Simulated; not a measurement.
**CuF2: one geometry, two states**

Aim: solve CuF2 (a cell strained and shaken away from equilibrium) from each of its saved states, at one geometry and mesh, and see which is lowest and how they differ.

Program: an electronic-structure code. Level of theory: DFT, r2SCAN, with U_eff = 4.89 eV on Cu d, plane waves, PAW. These are calculated values, not measurements.

## Step 1: The cell

Cell: a = 3.499 Å, b = 4.422 Å, c = 4.690 Å, α = 86.57°, β = 79.82°, γ = 92.95°. Nearest neighbours (Å): Cu1: 4 F at 1.71 to 2.21; Cu2: 5 F at 1.65 to 2.14; F3: 3 Cu at 2.00 to 2.21; F4: 2 Cu at 1.65 to 1.71; F5: 2 Cu at 1.89 to 1.96; F6: 2 Cu at 1.89 to 2.14.

The coordinates stand in the input below.

The states: A, Cu1 up, Cu2 up (collinear spin); B, Cu1 down, Cu2 up (collinear spin). Each run reads its own saved solution as saved_state.

## Step 2: State A: the run

Input file input.yaml:

```yaml
crystal:
  lattice:
    - [3.496636, -0.087846, 0.097316]
    - [-0.121296, 4.418153, 0.153029]
    - [0.704102, 0.139463, 4.634469]
  atoms:
    - { symbol: Cu, position: [0.983591, 0.982134, 0.012885], spin: 1.0 }
    - { symbol: Cu, position: [0.407202, 0.507703, 0.467272], spin: 1.0 }
    - { symbol: F, position: [0.936372, 0.330268, 0.33557] }
    - { symbol: F, position: [0.586343, 0.781368, 0.217014] }
    - { symbol: F, position: [0.00204, 0.711755, 0.715233] }
    - { symbol: F, position: [0.456058, 0.148827, 0.783279] }
kpoints:
  mp_grid: { grid: [5, 4, 4], shift: [0.0, 0.0, 0.0] }
magnetization:
  spin_polarized: true
scf:
  occupations: { method: tetrahedron }
  lower_state_search: "off"
  max_iter: 200
hamiltonian:
  pseudopotentials: { kind: paw }
  xc: r2scan
  hubbard:
    projectors: all-electron-ortho-atomic
    sites: [{ species: Cu, l: d, u_eff: 4.89 }]
basis:
  ecutwfc: 500
  fft_grid_basis: typed
output:
  forces: true
  stress: true
  eigenvalues: true
  populations: true
  elf: true
  write_potential: true
  volumetric_format: npy
  dos:
    e_range: [-12, 8]
    de: 0.05
    projected: { site_lists: { Cu: [Cu], F: [F] } }
checkpoint:
  read: saved_state
```

What it wrote:

```text
Warning: output.forces, output.stress, relax.cell or npt_langevin: where a Kohn–Sham band that disperses or a degenerate level is filled in part under the method tetrahedron, the forces or the stress that this run publishes need not agree with its energy (scf.occupations.method in the input reference, under Limitations); prefer a smearing scheme for the forces or the stress
Warning: RAYON_NUM_THREADS=1 ignored (pool sized by the plan → 1); use --threads N
Cu: projections on atomic orbitals take those of the free atom [Ne] 3s2 3p6 3d10 4s1, of charge +0.00 (hamiltonian.pseudopotentials.projection_atoms); the dataset's partial waves leave at most 2.0e-6 of an orbital's norm unspanned inside its sphere
F: projections on atomic orbitals take those of the free atom [He] 2s2 2p5, of charge +0.00 (hamiltonian.pseudopotentials.projection_atoms); the dataset's partial waves leave at most 1.6e-8 of an orbital's norm unspanned inside its sphere
band count auto-derived: 42 (N_el = 66.0; filled up to band 33; 41 by the electrons, moments and atoms)
Engine: dft, x86_64-unknown-linux-gnu
Pseudopotentials: kind: paw
Pseudopotential: Cu, paw, valence charge 19, recommended cutoff 500 eV (meta_gga), Cu.paw
Pseudopotential: F, paw, valence charge 7, recommended cutoff 500 eV (meta_gga), F.paw
Functional definition: r2SCAN
  parameter k0 = 0.174
  parameter k1 = 0.065
  parameter a1 = 4.9479
  exchange = r2scan_x(k0 = k0, k1 = k1, a1 = a1)
  correlation = r2scan_c
Crystal: 6 atoms, lattice volume = 71.159 Å³
Basis set: ecut = 500 eV, 1813 PW (Γ), exchange–correlation on 108×144×144 points (64 copies of the dense FFT grid, shifted against one another)
Bands: 42, of which v1, the nominal top of the filled ones, is band 33 counted from 1 (32 counted from 0)
Symmetry: 1 space group operations
Space group: P1 (ITA 1), of the structure as read, at distance tolerance 4.1e-5 Å
Magnetic group: BNS 1.1 (UNI 1), of the structure as read, at distance tolerance 4.1e-5 Å
k-points: 42 of 80 (time reversal used)
Non-local potential: Cu, projectors of the file, l = 0: 3, l = 1: 2, l = 2: 3, l = 3: 1
Non-local potential: F, projectors of the file, l = 0: 2, l = 1: 2, l = 2: 1
PAW form: soft (Blöchl's): semilocal exchange-correlation on the pseudo side does not see the compensation charge
PAW frozen core: Cu, regenerated for the run's functional (the file was generated under x = pbe(κ = 0.804, μ = 0.2195149727645171), c = pbe(β = 0.06672455060314922))
PAW frozen core: F, regenerated for the run's functional (the file was generated under x = pbe(κ = 0.804, μ = 0.2195149727645171), c = pbe(β = 0.06672455060314922))
PAW one-centre angular grid: Cu, 590 points (default); XC on 160 Gauss nodes
PAW one-centre angular grid: F, 302 points (default); XC on 160 Gauss nodes
Initial density: read from a saved state, or passed on in memory by an earlier SCF of this step, an earlier step, the calling program or the single point that the run made first
Starting moments: Σ|m| = 2 μB on 2 of 6 sites; this step starts from the density that it was given
Initial wavefunctions: pseudopotential atomic-orbital guess
Functional: x = r2scan, c = r2scan; τ floored in thin density (d = 2e-4 eV/Å³)
iter 1 solved again at ethr=3.02e-5 eV; its pass at ethr=3.10e-3 eV (dr2=1.99e-2 eV) is discarded
SCF iter   1: F=—  HF=-16497.400500 eV  |F-HF|=—  |Δ(HF+E_count)|=         —  Δρ=1.61e-2 (↑8.18e-3 ↓1.61e-2)  dr2=1.98e-2  dr2_τ=1.13e-2  dr2_m=2.73e-2  M=2.000 μB ∫|m|=2.109 μB  β_m=1.00  ethr=3.02e-5  ⟨swp⟩=2.7  Hψ=20098  notcnv=0
preconditioner: auto → Resta (q_TF=auto, 2.694 Å⁻¹)  ε∞=4.0  [insulator: Δε(μ)=2.989 eV  Ē_g=17.998 eV  n_scr=22 (ndim 8)  ℏωp=31.1 eV  f_vac=0.191  ε∞_Penn≈4.0]
spin=Collinear: Resta preconditioning applied to the charge; magnetization (m = ρ↑ − ρ↓) channel mixes plain (no charge-response kernel on spin).
SCF iter   2: F=—  HF=-16497.783010 eV  |F-HF|=—  |Δ(HF+E_count)|=   3.83e-1  Δρ=7.93e-3 (↑7.85e-3 ↓7.93e-3)  dr2=1.06e-2  dr2_τ=8.40e-3  dr2_m=1.09e-4  M=2.000 μB ∫|m|=2.086 μB  β_m=1.00  ethr=3.01e-5  ⟨swp⟩=3.5  Hψ=7848  notcnv=0  κ⁻¹=1.0e0(r=1)
SCF iter   3: F=—  HF=-16497.963284 eV  |F-HF|=—  |Δ(HF+E_count)|=   1.80e-1  Δρ=2.28e-3 (↑2.28e-3 ↓2.23e-3)  dr2=1.35e-3  dr2_τ=5.62e-4  dr2_m=7.14e-6  M=2.000 μB ∫|m|=2.084 μB  β_m=0.30  ethr=1.61e-5  ⟨swp⟩=3.7  Hψ=7826  notcnv=0  κ⁻¹=2.1e-1(r=2)
SCF iter   4: F=—  HF=-16497.969466 eV  |F-HF|=—  |Δ(HF+E_count)|=   6.18e-3  Δρ=4.83e-4 (↑4.80e-4 ↓4.83e-4)  dr2=3.68e-4  dr2_τ=1.05e-5  dr2_m=2.75e-6  M=2.000 μB ∫|m|=2.084 μB  β_m=0.30  ethr=2.05e-6  ⟨swp⟩=3.0  Hψ=7657  notcnv=0  κ⁻¹=4.2e-3(r=3)
SCF iter   5: F=—  HF=-16497.969467 eV  |F-HF|=—  |Δ(HF+E_count)|=   1.15e-6  Δρ=1.83e-4 (↑1.83e-4 ↓1.66e-4)  dr2=5.31e-5  dr2_τ=2.35e-6  dr2_m=1.42e-6  M=2.000 μB ∫|m|=2.083 μB  β_m=1.00  ethr=5.58e-7  ⟨swp⟩=2.5  Hψ=5638  notcnv=0  κ⁻¹=3.1e-4(r=4)
SCF iter   6: F=—  HF=-16497.969459 eV  |F-HF|=—  |Δ(HF+E_count)|=   7.69e-6  Δρ=1.72e-4 (↑1.72e-4 ↓1.65e-4)  dr2=5.30e-5  dr2_τ=1.37e-6  dr2_m=7.62e-8  M=2.000 μB ∫|m|=2.083 μB  β_m=1.20  ethr=8.04e-8  ⟨swp⟩=2.0  Hψ=4285  notcnv=0
Mixer restart at iter 6: flushing history
spin-set hold released at iteration 6 (settled: charge residual and site-moment steps within their bounds): the magnetisation degrees of freedom join the quasi-Newton model from the next iteration; the mixer history was flushed
SCF iter   7: F=—  HF=-16497.969465 eV  |F-HF|=—  |Δ(HF+E_count)|=   5.08e-6  Δρ=1.17e-4 (↑1.17e-4 ↓1.16e-4)  dr2=2.87e-5  dr2_τ=7.19e-7  dr2_m=7.53e-9  M=2.000 μB ∫|m|=2.083 μB  β_m=1.20  ethr=8.02e-8  ⟨swp⟩=2.0  Hψ=4286  notcnv=0  κ⁻¹=1.0e0(r=1)
SCF iter   8: F=—  HF=-16497.969475 eV  |F-HF|=—  |Δ(HF+E_count)|=   1.04e-5  Δρ=5.18e-5 (↑5.18e-5 ↓5.08e-5)  dr2=7.59e-6  dr2_τ=1.23e-7  dr2_m=3.25e-9  M=2.000 μB ∫|m|=2.083 μB  β_m=1.20  ethr=4.35e-8  ⟨swp⟩=3.3  Hψ=6321  notcnv=0  κ⁻¹=2.5e-2(r=2)
SCF iter   9: F=—  HF=-16497.969478 eV  |F-HF|=—  |Δ(HF+E_count)|=   2.73e-6  Δρ=2.25e-5 (↑2.25e-5 ↓2.15e-5)  dr2=5.92e-7  dr2_τ=2.62e-8  dr2_m=3.76e-9  M=2.000 μB ∫|m|=2.083 μB  β_m=1.20  ethr=1.15e-8  ⟨swp⟩=3.7  Hψ=6769  notcnv=0  κ⁻¹=4.7e-3(r=3)
SCF iter  10: F=—  HF=-16497.969478 eV  |F-HF|=—  |Δ(HF+E_count)|=   1.91e-7  Δρ=1.85e-5 (↑1.76e-5 ↓1.85e-5)  dr2=2.31e-7  dr2_τ=1.94e-8  dr2_m=6.66e-10  M=2.000 μB ∫|m|=2.083 μB  β_m=1.20  ethr=8.97e-10  ⟨swp⟩=2.1  Hψ=4291  notcnv=0  κ⁻¹=2.5e-3(r=4)
SCF iter  11: F=-16497.969478 eV  HF=-16497.969478 eV  |F-HF|=2.39e-8  |Δ(HF+E_count)|=   2.48e-7  Δρ=5.16e-6 (↑5.16e-6 ↓4.82e-6)  dr2=2.79e-8  dr2_τ=1.47e-9  dr2_m=5.67e-10  M=2.000 μB ∫|m|=2.083 μB  ethr=1.52e-10  ⟨swp⟩=6.9  Hψ=17770  notcnv=0
SCF 1 converged in 11 iterations: F = -16497.969478 eV  dr2 = 2.79e-8
this state was not tested for a lower state beside it, because cold or Methfessel-Paxton smearing, or corrected tetrahedra, fill the levels in a way that the test cannot read (fill_not_monotonic; see scf.lower_state_search)
SCF converged after 11 iterations
Magnetization: 2.0000 μB (34.0000 up, 32.0000 down)
Absolute magnetization: 2.0605 μB (∫|ρ↑−ρ↓|, with the PAW one-centre terms)
Spin contamination: 0.0020 ħ² per cell (⟨S²⟩ above its minimum at these occupations)
Per-site moments (μB) at R_I (Å): [(0.7827628288104915, 0.7070055235373819), (0.7931541927638815, 0.6811874029794587), (0.06719811311766244, 0.8245769581056714), (0.07424822116451528, 0.6811874029794587), (0.08730668825277489, 0.7781065157329771), (0.06419383834427415, 0.7811573021429778)]
Free energy (F): -16497.969478 eV
Harris-Foulkes:  -16497.969478 eV  (|F-HF|=2.39e-8)
Internal energy: -16497.969478 eV  (E = F + TS)
E sigma→0 (E₀):  -16497.969478 eV
Fermi energy:    4.006622 eV
--- Per-component energies (eV) ---
  E_band       = -1361.974533
  E_kinetic    = 1419.984938
  E_local      = -12959.928989  (includes V_loc(G=0)·N_el)
  E_nonlocal   = 1077.476075
  E_hartree    = 5516.980121
  E_xc         = -480.062804
  E_vxc        = -705.501231  (∫ρ·V_xc dr)
  E_hubbard    = 1.015050  (on-site DFT+U / exact-exchange correction)
  E_vhub       = -42.579476  (the Hubbard potential's part of the band-sum identity)
  E_paw        = -4157.566209  (= ΣΔE_a)
  E_vpaw       = -1235.550341  (= ΣTr[D̂ρ^β])
  E_aug_tail   = 0.004609  (compensation charges beyond the density's cutoff)
  E_vtau       = 50.165314  (kinetic-family band-sum trace: ∫τ·v_τ [+ j·A + Jᵃ·Aᵃ] dr)
  E_ewald      = -6915.144488
  E_core_change = -0.727782  (= ΣΔE_core)
  E_smearing   = -0.000000  (= −TS)
  E_closure    = 0.000000  (closes the sum)
  Σ components = -16497.969478   (vs F -16497.969478, Δ=0.00e0)
--- Forces (eV/Å), atoms counted from 1 ---
  atom   1  Cu     2.56024905     2.17717412    -1.68365203
  atom   2  Cu     0.35192148    -4.40867085     4.43342263
  atom   3  F     -0.27144296    -1.02913647    -1.23981845
  atom   4  F     -1.74021329     2.68236778    -1.70311825
  atom   5  F     -0.14002448    -0.44384917    -0.13137607
  atom   6  F     -0.76050085     1.02203210     0.32449899
  max |Σ_I F_I| component: 8.25e-5 eV/Å
--- Stress (GPa, compression-positive) ---
        5.015130      10.064966      -7.753228
       10.065106      11.760045     -12.884671
       -7.753234     -12.884654       9.159267
  P = ⅓ Tr σ = 8.6448 GPa (86.448 kbar)
--- Band table (eV; the first three rows and the last of 84) ---
  k-point 0 ↑: bands = ["-112.0014", "-111.9496", "-68.9134", "-68.6505", "-68.0114", "-67.6522", "-66.6856", "-66.6314", "-20.3705", "-18.3128", "-17.8565", "-17.6796", "-4.4157", "-2.2758", "-1.9884", "-1.6984", "-1.1739", "-0.9017", "-0.6266", "-0.2159", "-0.0556", "0.1354", "0.5256", "0.9674", "1.3754", "1.5620", "2.3688", "2.4156", "2.5200", "2.8281", "2.9937", "3.2027", "3.5677", "3.8533", "8.8640", "14.1945", "14.7402", "15.2627", "18.1647", "19.2096", "20.0165", "20.5898"]
  k-point 1 ↑: bands = ["-112.0014", "-111.9496", "-68.9134", "-68.6505", "-68.0114", "-67.6522", "-66.6856", "-66.6314", "-20.3581", "-18.2977", "-17.8951", "-17.6820", "-4.3409", "-2.2151", "-1.9677", "-1.6952", "-1.2281", "-0.8953", "-0.5674", "-0.2713", "-0.2050", "0.1092", "0.5672", "1.0467", "1.5071", "1.6701", "2.0954", "2.3378", "2.5260", "2.7735", "2.9324", "3.2002", "3.4907", "3.8353", "9.6243", "13.2464", "14.6488", "15.5652", "18.5708", "19.5962", "19.7643", "20.9318"]
  k-point 2 ↑: bands = ["-112.0014", "-111.9497", "-68.9134", "-68.6505", "-68.0114", "-67.6522", "-66.6856", "-66.6314", "-20.3456", "-18.2786", "-17.9378", "-17.6841", "-4.2584", "-2.2161", "-2.0218", "-1.6059", "-1.0488", "-0.8337", "-0.6784", "-0.4273", "-0.3091", "-0.0071", "0.7664", "1.0269", "1.7010", "1.7725", "1.9285", "2.1533", "2.3900", "2.8108", "2.8788", "3.2400", "3.4213", "3.7890", "11.0412", "11.6893", "14.9053", "15.5030", "18.6272", "19.5751", "20.7509", "21.3825"]
  k-point 41 ↓: bands = ["-110.4329", "-110.3187", "-66.3520", "-66.3233", "-66.3030", "-66.2140", "-66.2012", "-66.0462", "-20.0011", "-17.9531", "-17.7498", "-17.5267", "-2.5096", "-1.7832", "-1.5298", "-0.5986", "-0.3352", "0.1084", "0.2177", "0.5660", "0.6502", "1.1140", "1.2723", "1.4692", "1.7044", "2.0101", "2.3839", "2.6914", "2.8040", "3.0724", "3.1921", "3.3799", "7.4724", "8.0398", "12.8656", "14.2601", "15.1008", "16.4903", "17.5727", "18.1962", "19.6416", "20.2820"]
Occupation matrices written to <dir>
--- Löwdin populations: 6 sites ---
  site symbol       q [e]    m [muB]
     0     Cu     17.5575     0.7817
     1     Cu     17.5077     0.8229
     2      F      7.6813     0.0720
     3      F      7.6268     0.1178
     4      F      7.6708     0.1046
     5      F      7.6596     0.0774
  spilling = 0.004490 (of n_electrons = 66.000000)
```

Run time: 50 s. Hardware: 1 thread of an x86-64 CPU, shared host; peak memory 0.78 GiB.

## Step 3: What state A looks like

States per cell by energy window, from dos.tsv and pdos.tsv (tetrahedra; eV from the Fermi level):

| from | to | total | up | down | Cu d | F p |
| --- | --- | --- | --- | --- | --- | --- |
| -7.0 | -6.0 | 2.01 | 1.01 | 1.00 | 0.77 | 1.14 |
| -6.0 | -5.0 | 4.65 | 2.64 | 2.00 | 2.58 | 1.97 |
| -5.0 | -4.0 | 6.88 | 4.20 | 2.67 | 4.52 | 2.22 |
| -4.0 | -3.0 | 6.24 | 2.81 | 3.42 | 3.80 | 2.29 |
| -3.0 | -2.0 | 6.99 | 3.27 | 3.72 | 2.75 | 3.99 |
| -2.0 | -1.0 | 8.49 | 4.20 | 4.29 | 1.95 | 6.36 |
| -1.0 | 0.0 | 5.76 | 2.86 | 2.90 | 1.22 | 4.46 |
| 0.0 | 1.0 | 0.00 | 0.00 | 0.00 | 0.00 | 0.00 |
| 1.0 | 2.0 | 0.00 | 0.00 | 0.00 | 0.00 | 0.00 |
| 2.0 | 3.0 | 0.00 | 0.00 | 0.00 | 0.00 | 0.00 |
| 3.0 | 4.0 | 1.18 | 0.00 | 1.18 | 0.96 | 0.15 |
| 4.0 | 5.0 | 0.82 | 0.00 | 0.82 | 0.62 | 0.16 |
| 5.0 | 6.0 | 0.07 | 0.05 | 0.02 | 0.00 | 0.00 |
| 6.0 | 7.0 | 0.35 | 0.20 | 0.16 | 0.01 | 0.04 |

On the mesh the valence top lies at 0.00 eV and the conduction bottom at 3.00 eV on this scale.

By element, from the tables in the log (a charge is positive for electrons lost): Löwdin charges also hold the electrons that the projection spills.

| element | atoms | Löwdin charge (e) | sphere moment, size (μB) |
| --- | --- | --- | --- |
| Cu | 2 | +1.44 to +1.49 | 0.78 to 0.79 |
| F | 4 | -0.68 to -0.63 | 0.06 to 0.09 |

The Löwdin projection spills 0.4 % of the electrons and depends on the orbitals chosen; where it disagrees with Bader's partition, neither is an observable.

Eigenvalues of the corrected shells' occupation matrices:

```csv
atom,shell,spin,eigenvalues
Cu1,d,up,0.98 0.99 0.99 0.99 1.00
Cu1,d,down,0.20 0.99 0.99 1.00 1.00
Cu2,d,up,0.99 0.99 0.99 0.99 1.00
Cu2,d,down,0.16 0.99 0.99 0.99 1.00
```

The main site moments: Cu1 up, Cu2 up.

[end of part 1 of 2]
